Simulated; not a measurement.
# Sb2Pd: a short molecular-dynamics run

A trajectory of Sb2Pd, a defect cell with 12 atoms that was not relaxed first: 40 steps of 1 fs at constant energy, with velocities drawn for 100 K.

Method: DFT PBE, plane waves, PAW, scalar-relativistic, no spin polarisation.

### Step 1. The system as given

The cell holds 12 atoms (Pd4Sb8): a = 6.385 Å, b = 6.423 Å, c = 6.508 Å, α = 91.82°, β = 91.19°, γ = 90.10°.

As a file:

```xyz
12
Lattice="6.3848 -0.0061 -0.0670 -0.0061 6.4226 -0.1026 -0.0670 -0.1026 6.5064" Properties=species:S:1:pos:R:3 pbc="T T T"
Pd    0.0364    6.3088   -0.1007
Pd    3.2106    6.2736    3.0195
Pd    3.3972    3.2046    6.2789
Sb    0.3190    3.0970    3.1199
Sb    2.2714    2.5807    2.5169
Sb    0.8636    3.9191    5.9487
Sb    5.5361    0.4626    3.6175
Sb    3.9266    5.8381    0.6714
Pd    3.9206    3.9621    3.8563
Sb    5.5602    2.5624    0.5513
Sb    0.5520    5.6305    2.3990
Sb    2.3289    0.5849    5.7841
```

### Step 2. Molecular dynamics

File input.yaml:

```yaml
crystal:
  lattice:
    - [6.384784, -0.006058, -0.067013]
    - [-0.006058, 6.422574, -0.102559]
    - [-0.067013, -0.102559, 6.506389]
  atoms:
    - { symbol: Pd, position: [0.006637, 0.982286, 7.2e-05] }
    - { symbol: Pd, position: [0.50887, 0.985028, 0.484853] }
    - { symbol: Pd, position: [0.54284, 0.515102, 0.978741] }
    - { symbol: Sb, position: [0.05555, 0.490052, 0.487811] }
    - { symbol: Sb, position: [0.360303, 0.408491, 0.396987] }
    - { symbol: Sb, position: [0.14557, 0.625118, 0.925641] }
    - { symbol: Sb, position: [0.873092, 0.081895, 0.566276] }
    - { symbol: Sb, position: [0.617154, 0.911563, 0.123912] }
    - { symbol: Pd, position: [0.62104, 0.627217, 0.60897] }
    - { symbol: Sb, position: [0.872279, 0.401387, 0.100048] }
    - { symbol: Sb, position: [0.091314, 0.882884, 0.383569] }
    - { symbol: Sb, position: [0.374252, 0.1057, 0.89451] }
kpoints:
  mp_grid: { grid: [3, 3, 2] }
magnetization:
  spin_polarized: false
scf:
  occupations: { method: cold, width: 0.15 }
hamiltonian:
  pseudopotentials: { kind: paw }
  xc: pbe
basis:
  ecutwfc: 420
md:
  timestep: 1.0
  n_steps: 40
  ensemble: nve
  temperature: 100.0
  initial_velocities: maxwell_boltzmann
  seed: 212380
```

On the command line:

```sh
$ dft run input.yaml --threads 2 --pin off --max-ram 2560MiB --backend cpu --events-out ev --progress --plain --runs-dir out
```

Q: Predict the outcome of this session. Wanted: temperature, first and last step; temperature, second half; potential energy, second half; largest change of the total energy; mean square displacement, second half.

**Answer**, as computed:

| quantity | value |
| --- | --- |
| length | 40 steps of 1 fs |
| temperature, first and last step | 100 and 6409 K |
| temperature, second half | mean 6325 K, from 5433 to 6613 K |
| potential energy, second half | -738 meV/atom from the start |
| largest change of the total energy | 0.52 meV/atom |
| mean square displacement, second half | Sb 0.083, Pd 0.013 Å² |

The temperature starts at 100 K and averages 6325 K in the second half, where it ranges from 5433 to 6613 K; the start was no minimum (force components up to 17.8 eV/Å), and the potential energy that it sheds (738 meV/atom) turns into motion. The total energy strays from its start by at most 0.52 meV/atom, under 0.1 % of the mean kinetic energy, so a step of 1 fs is short enough over this time. The farthest move is 0.64 Å, against a mean nearest distance of 2.4 Å at the start: no atom has changed site so far. Averages from a run of 40 fs with 12 atoms are rough. The k-mesh is coarse.

Run time: the run behind this (12 atoms in its input) took 2.1 min of wall time on 2 threads (processor not recorded). The program was a development build.
